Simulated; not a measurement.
Equation of state of lead, diamond

All numbers below come from an electronic-structure code, DFT, revPBE, plane waves (420 eV) with PAW, scalar-relativistic. The PAW files were generated under PBE, with cores re-solved for the functional.

The cell is scaled uniformly from the relaxed one, with fractional coordinates and shape fixed. Energies are extrapolated to zero smearing, pressures are those at the given smearing. Magnetic state: spin not included.

| V (Å³/atom) | E − E₀ (meV/atom) | P (GPa) |
| --- | --- | --- |
| 40.031 | 55.9 | 3.87 |
| 41.851 | 22.1 | 2.26 |
| 43.670 | 4.6 | 0.98 |
| 45.490 | 0.0 | -0.03 |
| 47.310 | 5.7 | -0.83 |
| 49.129 | 19.6 | -1.47 |
| 50.949 | 39.8 | -1.97 |

Problem. Fit a third-order Birch-Murnaghan equation.

Solution. V₀ = 45.32 Å³/atom, B₀ = 23 GPa, B₀′ = 4.8.

Cost: 7 timed runs behind this (revPBE equation of state; inputs of 2 atoms) needed 1 to 1.4 s of wall time each (median 1.2 s), on 2 threads of Intel Xeon 6975P-C (Granite Rapids). The hosts were shared with other jobs. The program was a development build.
